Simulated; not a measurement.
Theory: DFT PBE, scalar-relativistic, plane waves, PAW. Settings: cutoff 420 eV, Γ-centred meshes spaced at most about 0.3 Å⁻¹ (2π included), Gaussian smearing. No spin polarisation.

Temperature and zero-point effects are left out.

Two relaxed structures of BiPbCl5:

A.

Space group P4/mmm (No. 123). a = 4.707 Å, b = 4.707 Å, c = 8.055 Å, α = 90.00°, β = 90.00°, γ = 90.00°
```tsv
atom	site	symmetry	x	y	z
Bi	1b	4/mmm	0.0000	0.0000	0.5000
Pb	1c	4/mmm	0.5000	0.5000	0.0000
Cl	4i	2mm.	0.0000	0.5000	0.2948
Cl	1a	4/mmm	0.0000	0.0000	0.0000
```

B.

Space group P1 (No. 1). a = 4.353 Å, b = 6.057 Å, c = 9.127 Å, α = 92.64°, β = 90.03°, γ = 90.47°
```tsv
atom	site	symmetry	x	y	z
Bi	1a	1	0.0008	0.7780	0.4881
Pb	1a	1	0.4985	0.8199	0.9296
Cl	1a	1	0.9977	0.3899	0.3831
Cl	1a	1	0.9975	0.5725	0.7466
Cl	1a	1	0.5005	0.8412	0.2973
Cl	1a	1	0.5018	0.0074	0.6574
Cl	1a	1	0.0032	0.0911	0.9980
```

Problem. Which is lower in energy, and by how much?

Solution. B is lower, by 106 meV/atom. A has space group P4/mmm (No. 123), 25.5 Å³/atom and a gap of 1.80 eV on its mesh; B has space group P1 (No. 1), 34.3 Å³/atom and a gap of 3.23 eV. Counting Cl atoms around Bi and Pb (those within 1.25 times the shortest such distance or 1.15 times the sum of covalent radii; a plus sign parts nearer from farther groups; the shortest distance is added where it is long for a bond), A has Bi 8, Pb 12 from 3.3 Å and B has Bi 6, Pb 3+3. In A, Bi has 8 Cl at 2.88 Å; Pb has 12 Cl at 3.33–3.34 Å; Cl on a site of symmetry 2mm has 2 Bi at 2.88 Å, 7 Cl at 3.31–3.34 Å and 2 Pb at 3.34 Å; 1 more site not described. In B, around Bi lie 1 Cl at 2.50 Å and 5 Cl at 2.72–2.98 Å; Pb is surrounded by 3 Cl at 2.77–2.79 Å, 2 Cl at 3.08–3.10 Å and 1 Cl at 3.35 Å; around Cl on its first site lies 1 Bi at 2.50 Å; 4 more sites not described. Origin: A, invented; B, invented, then shaken at random and relaxed again. Shaken at random and relaxed again, A falls into B, 106 meV/atom lower, so it is a saddle point or a shallow minimum.

No dispersion correction is applied, so the spacing and binding between layers, chains or molecules are poorly described (P1), and this can change margins and order among such cells. Spin–orbit coupling, which can matter for Bi and Pb, is left out. Kohn–Sham gaps at this level usually fall short of measured ones. The missing spin–orbit coupling can work the other way here. Cells without such a test can be saddle points.
